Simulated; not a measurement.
BaThO₃ (perovskite structure)

Method: PBE, scalar-relativistic; no spin polarisation; PAW, 420 eV, 6×6×6 k-mesh, Gaussian smearing of 0.05 eV. The datasets are the program's generated set soft_2.

```cif
data_structure
_symmetry_space_group_name_H-M 'P 1'
_symmetry_Int_Tables_number 1
_cell_length_a 4.5929
_cell_length_b 4.5929
_cell_length_c 4.5929
_cell_angle_alpha 90.000
_cell_angle_beta 90.000
_cell_angle_gamma 90.000
_cell_volume 96.88
loop_
_atom_site_label
_atom_site_type_symbol
_atom_site_fract_x
_atom_site_fract_y
_atom_site_fract_z
_atom_site_occupancy
Ba1 Ba 0.00000 0.00000 0.00000 1
Th1 Th 0.50000 0.50000 0.50000 1
O1 O 0.00000 0.50000 0.50000 1
O2 O 0.50000 0.50000 0.00000 1
O3 O 0.50000 0.00000 0.50000 1
```

The compound is reported in the structure type of the start. The ideal cubic cell shuts out tilts of the octahedra, which such structures often take.

The cell above was scaled in volume, its shape and atoms being fixed by the lattice's symmetry. Energies are counted from the cell above.

Cell and atoms are those of this level's equilibrium.

```json
{"V (Å³/atom)": "18.311", "ΔE (meV/atom)": "22.39", "P from the stress (GPa)": "7.08"}
{"V (Å³/atom)": "18.602", "ΔE (meV/atom)": "11.53", "P from the stress (GPa)": "4.95"}
{"V (Å³/atom)": "18.989", "ΔE (meV/atom)": "2.73", "P from the stress (GPa)": "2.35"}
{"V (Å³/atom)": "19.377", "ΔE (meV/atom)": "0.00", "P from the stress (GPa)": "0.00"}
{"V (Å³/atom)": "19.764", "ΔE (meV/atom)": "2.55", "P from the stress (GPa)": "-2.12"}
{"V (Å³/atom)": "20.152", "ΔE (meV/atom)": "10.06", "P from the stress (GPa)": "-4.03"}
{"V (Å³/atom)": "20.733", "ΔE (meV/atom)": "29.34", "P from the stress (GPa)": "-6.55"}
{"V (Å³/atom)": "21.314", "ΔE (meV/atom)": "57.12", "P from the stress (GPa)": "-8.71"}
```

Problem. Do the energies and the pressures agree? Compare −ΔE/ΔV between neighbouring points (1 meV/Å³ = 0.1602 GPa) with the mean of their pressures.

Solution. 
```json
{"interval (Å³/atom)": "18.31 to 18.60", "−ΔE/ΔV (GPa)": "6.0", "mean P (GPa)": "6.0"}
{"interval (Å³/atom)": "18.60 to 18.99", "−ΔE/ΔV (GPa)": "3.6", "mean P (GPa)": "3.6"}
{"interval (Å³/atom)": "18.99 to 19.38", "−ΔE/ΔV (GPa)": "1.1", "mean P (GPa)": "1.2"}
{"interval (Å³/atom)": "19.38 to 19.76", "−ΔE/ΔV (GPa)": "-1.1", "mean P (GPa)": "-1.1"}
{"interval (Å³/atom)": "19.76 to 20.15", "−ΔE/ΔV (GPa)": "-3.1", "mean P (GPa)": "-3.1"}
{"interval (Å³/atom)": "20.15 to 20.73", "−ΔE/ΔV (GPa)": "-5.3", "mean P (GPa)": "-5.3"}
{"interval (Å³/atom)": "20.73 to 21.31", "−ΔE/ΔV (GPa)": "-7.7", "mean P (GPa)": "-7.6"}
```
They differ by 0.04 GPa at most.

Problem. What do the two routes give for V0, B0 and B0′?

Solution. A third-order Birch–Murnaghan fit of the energies: V0 = 19.38 Å³/atom, B0 = 111 GPa, B0′ = 4.1. A polynomial of P in ln V, with B = −dP/d ln V at P = 0: V0 = 19.38 Å³/atom, B0 = 111 GPa, B0′ = 4.1.

B0·V0 = 111.3 GPa × 19.38 Å³ = 13.46 eV/atom sets the scale: near the minimum ΔE ≈ ½ B0 V0 x², with x = V/V0 − 1, and a pressure of 1.1 GPa squeezes the volume by about 1 %. At the ends of the curve: x = −5.5 % predicts 20.4 meV/atom and the run gives 22.4; x = +10.0 % predicts 67.3 meV/atom and the run gives 57.1. The lopsidedness is anharmonic: atoms resist being pushed together more than being pulled apart.

These numbers lack spin–orbit coupling.

The energies and stresses describe the same equation of state, with both routes giving 111 GPa and 4.1 for the bulk modulus and its derivative. This agreement speaks for the numerical consistency of the curve, not for the accuracy of the functional.

In the cubic cell every Th–O and Ba–O distance scales with the lattice, so compression must shorten the bonds directly. The resistance probably comes mainly from the short, strongly polar Th–O contacts, where overlap repulsion between closed shells rises steeply. On expansion that repulsion fades quickly and the slower-varying electrostatic attraction dominates, which accounts for the softer side of the curve.

Th⁴⁺ is large for an octahedral site, and the framework it sets leaves Ba²⁺ loosely held. Rotating the octahedra would improve the Ba–O contacts and let the volume shrink with less Th–O shortening, so a relaxed, tilted structure would probably be denser and may be more compressible. The minimum found here shows stability against uniform volume change only, not against shear.

Timing: 8 of the runs behind this (PBE single point; inputs of 5 atoms) needed 0.39 to 6.3 s of wall time each (median 0.42 s), on 4 threads of AMD EPYC 9R45 (Zen 5). Launch command: `dft run input.yaml --threads 4 --pin off --max-ram 8192MiB --backend cpu --events-out ev --progress --plain --runs-dir out`. The hosts were shared, so the times are rough. The program was a development build.
